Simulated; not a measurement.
The guess for BeTe₄ was proposed by analogy with related compounds (C2, No. 5). Its size is a guess.

```
Be Te
1.0
     2.86500   -2.86500    0.00000
     2.86500    2.86500    0.00000
     0.00000    0.00000    8.44000
Be Te
1 4
Direct
  0.00000 0.00000 0.00000
  0.00000 0.50000 0.83300
  0.50000 0.00000 0.16700
  0.58800 0.77200 0.60900
  0.22800 0.41200 0.39100
```

Method: DFT PBE, scalar-relativistic, plane waves, PAW. Cutoff 420 eV, Gaussian smearing, Γ-centred meshes. Cell and atoms relax first on a coarse mesh, the cell is then made exact in the group found at 0.06 to 0.08 Å, and last on a converged mesh; the steps can't lower the symmetry of their start. No spin polarisation.

A guess keeps its type if space group and coordination stay and the shape of the cell changes little (axis ratios within about 15 %, angles within 6°); the volume may change.

Problem. Does this structure survive the relaxation?

Solution. It doesn't keep its type. The symmetry stays C2 (No. 5). The volume per atom grows by 8.6 %, from 27.7 to 30.1 Å³. The shortest distance goes from 2.47 Å (Be–Te) to 2.50 Å (Be–Te). Counting neighbours within 15 % of an atom's shortest distance, the start has Be 4, Te 2/3 and the end Be 4, Te 2. In detail, at the end Be is surrounded by 4 Te at 2.50 Å; around Te on its first site lie 2 Be at 2.50 Å and 1 Te at 2.96 Å; around Te on its second site lie 1 Te at 2.73 Å and 1 Te at 2.96 Å.

```
CELL_PARAMETERS angstrom
3.33552 -2.57787 0.00000
3.33552 2.57787 0.00000
-2.25524 0.00000 8.75332
ATOMIC_POSITIONS crystal
Be 0.97324 0.02676 0.00000
Te 0.01195 0.45378 0.85150
Te 0.54622 0.98805 0.14850
Te 0.58049 0.79589 0.60339
Te 0.20411 0.41951 0.39661
```

Formation energies are uncorrected and refer to the elements' standard structures at the same level.

Problem. At what energy does it end?

Solution. +0.06 eV/atom. It can't be a ground state, since the elements alone are lower.

The last run used a 10×10×4 mesh (in the run's order of axes) for its 5-atom cell and Gaussian smearing of 0.01 eV. Spin–orbit coupling, which can matter for Te, is left out. The reference form of Te is held partly by dispersion forces, which this level lacks. A structure relaxed within its symmetry needn't be a true minimum. Another cell of the same search, in R3m, lies 67 meV/atom lower, so this cell isn't the stable form at this level.

In counts of neighbours, a slash parts the counts of unlike sites.

Time and hardware: 3 of the runs behind this (PBE cell relaxation; inputs of 5 atoms) took 82 s to 13 min of wall time each, on one thread of Intel Xeon at 2.7 GHz. Launch command: `dft run input.yaml --threads 1 --pin off --max-ram 2560MiB --backend cpu --events-out ev --progress --plain --runs-dir out`. The hosts were shared with other jobs. The program was a development build.
